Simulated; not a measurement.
**GaBO3: relaxation and set-up runs**

Method: DFT PBEsol, scalar-relativistic, plane waves, PAW.

### 1 The starting structure

The structure is trigonal, space group R-3c (No. 167). Conventional cell: a = 4.566 Å, b = 4.566 Å, c = 14.176 Å, α = 90.00°, β = 90.00°, γ = 120.00°. Ga (site symmetry -3) is surrounded by 6 O at 1.99 Å. B (site symmetry 32) is surrounded by 3 O at 1.38 Å. O (site symmetry 2) has 1 B at 1.38 Å and 2 Ga at 1.99 Å as nearest neighbours.

Coordinates:

```
CELL_PARAMETERS angstrom
2.28295 1.31806 4.72547
-2.28295 1.31806 4.72547
0.00000 -2.63612 4.72547
ATOMIC_POSITIONS crystal
Ga 0.00000 0.00000 0.00000
Ga 0.50000 0.50000 0.50000
B 0.25000 0.25000 0.25000
B 0.75000 0.75000 0.75000
O 0.55201 0.25000 0.94799
O 0.94799 0.55201 0.25000
O 0.25000 0.94799 0.55201
O 0.44799 0.75000 0.05201
O 0.05201 0.44799 0.75000
O 0.75000 0.05201 0.44799
```

Source of the structure: the Crystallography Open Database.

(A quick probe on a coarse mesh, which set the mesh and smearing, is not shown.)

### 3 The relaxation

Contents of input.yaml:

```yaml
crystal:
  lattice:
    - [2.2829488328, 1.3180611232, 4.72547]
    - [-2.2829488328, 1.3180611232, 4.72547]
    - [0.0, -2.6361222463, 4.72547]
  atoms:
    - { symbol: Ga, position: [0.0, 0.0, 0.0] }
    - { symbol: Ga, position: [0.5, 0.5, 0.5] }
    - { symbol: B, position: [0.25, 0.25, 0.25] }
    - { symbol: B, position: [0.75, 0.75, 0.75] }
    - { symbol: O, position: [0.55201, 0.25, 0.94799] }
    - { symbol: O, position: [0.94799, 0.55201, 0.25] }
    - { symbol: O, position: [0.25, 0.94799, 0.55201] }
    - { symbol: O, position: [0.44799, 0.75, 0.05201] }
    - { symbol: O, position: [0.05201, 0.44799, 0.75] }
    - { symbol: O, position: [0.75, 0.05201, 0.44799] }
basis:
  ecutwfc: 420
kpoints:
  mp_grid: { grid: [6, 6, 6] }
hamiltonian:
  xc: pbesol
scf:
  occupations: { method: gaussian, width: 0.02 }
output:
  forces: true
  stress: true
  eigenvalues: true
  write_density: true
  write_potential: true
  elf: true
  volumetric_format: npy
relax:
  adjacent_minimum: "off"
  f_tol: 0.005
  max_steps: 80
  cell: { stress_tol: 0.05 }
```

On the command line:

```bash
$ dft run input.yaml --threads 4 --pin off --max-ram 8192MiB --backend cpu --events-out ev --progress --plain --runs-dir out
```

**Question.** How long does this run take on 4 threads of Arm Neoverse V2, shared host, and how much memory does it need?

About 12 s, with a peak of 0.5 GiB.
